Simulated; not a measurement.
InP as a honeycomb monolayer, relaxed with r2SCAN: 7 runs, each a construction of maximally localised Wannier functions. The sheet's in-plane cell has a = 4.196 Å, b = 4.196 Å (γ = 120.0°), and its outermost atoms lie 0.41 Å apart along the normal. In has 3 P at 2.46 Å; P has 3 In at 2.46 Å. The calculation is non-magnetic, and the structure need not be a phase that has been made.

```
In P
1.0
     4.19552    0.00000    0.00000
    -2.09776    3.63342    0.00000
     0.00000    0.00000   24.60000
In P
1 1
Direct
  0.33333 0.66667 0.32492
  0.66667 0.33333 0.34175
```
The sheet repeats along a and b alone.

Windows count from the top of the filled bands; a dash means that no such window was set (without an outer window there is no disentanglement). Rows marked drawn have settings drawn at random (some not listed).

| functional | SCF mesh | trial orbitals | functions | mesh | window (eV) | frozen (eV) | settings | Ω total (Å²) | Ω invariant (Å²) | largest spread (Å²) | least projectability | interpolation miss of the model's filled bands (eV, to the nearest computed level) |
| --- | --- | --- | --- | --- | --- | --- | --- | --- | --- | --- | --- | --- |
| PBE | 6×6×1 | P s, P p | 4 | 6×6×1 | – | – | chosen | 9.01 | 8.05 | 2.67 | 0.71 | 0.104 |
| r2SCAN | 6×6×1 | P s, P p | 4 | 6×6×1 | – | – | chosen | 8.80 | 7.85 | 2.62 | 0.73 | 0.089 |
| PBE+SOC | 6×6×1 | P s, P p | 8 | 6×6×1 | – | – | chosen | 18.04 | 16.13 | 2.68 | 0.70 | – |
| PBE | 6×6×1 | P p | 3 | 4×4×1 | – | – | drawn | 8.93 | 8.51 | 2.98 | 0.65 | 0.267 |
| PBE | 6×6×1 | In s, P p | 4 | 6×6×1 | -10.1 to +10.2 | – | drawn | 7.44 | 6.73 | 2.05 | 0.17 | 3.349 |

**Question.** Estimate from these rows what the further settings give.

| functional | SCF mesh | trial orbitals | functions | mesh | window (eV) | frozen (eV) | settings |
| --- | --- | --- | --- | --- | --- | --- | --- |
| PBE | 6×6×1 | P p | 3 | 6×6×1 | – | – | chosen |
| r2SCAN | 6×6×1 | P p | 3 | 6×6×1 | – | – | chosen |

**Answer.**
```tsv
functional	SCF mesh	trial orbitals	functions	mesh	window (eV)	frozen (eV)	settings	Ω total (Å²)	Ω invariant (Å²)	largest spread (Å²)	least projectability	interpolation miss of the model's filled bands (eV, to the nearest computed level)
PBE	6×6×1	P p	3	6×6×1	–	–	chosen	9.89	9.47	3.30	0.64	0.113
r2SCAN	6×6×1	P p	3	6×6×1	–	–	chosen	9.63	9.25	3.21	0.66	0.098
```

Only the levels marked +SOC include spin-orbit coupling.

Timing: 7 timed runs behind this (inputs of 2 atoms) took 2.7 to 10 s of wall time each (median 4.9 s), on one NVIDIA H100 GPU, with 2 threads of AMD EPYC 7R13 (Zen 3). The hosts were shared with other jobs. The program was a development build.
